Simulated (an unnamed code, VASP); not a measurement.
# One calculation of Se, two programs

```
Se
1.0
     2.64424    0.00000    0.00000
     0.00000    2.64424    0.00000
     0.00000    0.00000    3.75074
Se
1
Direct
  0.50000 0.50000 0.00000
```

Alike in both runs: task relaxation of cell and atoms; functional PBE; k mesh 20 × 20 × 14; occupations gaussian, width 0.1 eV; no spin polarisation.

```csv
,VASP,unnamed code
version,VASP 6.6.1,unnamed code
potentials or method,"VASP PAW PBE potentials, release 64 (Se)","scalar-relativistic, plane waves, PAW"
plane-wave cutoff (eV),600,420
valence electrons in the cell,6,16
```

The unnamed code gave:

| Item | Value |
| --- | --- |
| gap on the k mesh at the Fermi level, each at its own relaxed structure (eV) | none |
| relaxed volume (Å³/atom) | 30.24 |
| relaxed cell length with the largest relative difference (Å) | 4.355 |
| energy change over the relaxation (meV/atom) | -6 |

Q: Estimate VASP's values.

A: gap on the k mesh at the Fermi level, each at its own relaxed structure (eV): none; relaxed volume (Å³/atom): 30.44; relaxed cell length with the largest relative difference (Å): 4.384; energy change over the relaxation (meV/atom): -6.

A gap of «none» marks a metal or a gap that the smearing closes. The two sets of potentials don't hold the same shells in valence.

Caveats: the volume moved by over 15 % (VASP).

How long it took:

|  | VASP | unnamed code |
| --- | --- | --- |
| wall time | not given | 155 s |
| run on | 1 core | 1 thread |
| processor | AMD EPYC 9R45 (Zen 5) | Arm Neoverse V1 |
| launch command | `mpirun -np 1 vasp_std > vasp.out` | `dft run input.yaml --threads 1 --pin off --max-ram 2048MiB --backend cpu --events-out ev --progress --plain --runs-dir out` |

Each time is that of a single run on a host shared with other jobs, which can slow it. The unnamed code's time covers its whole relaxation, of 13 steps. The unnamed code was a development build.
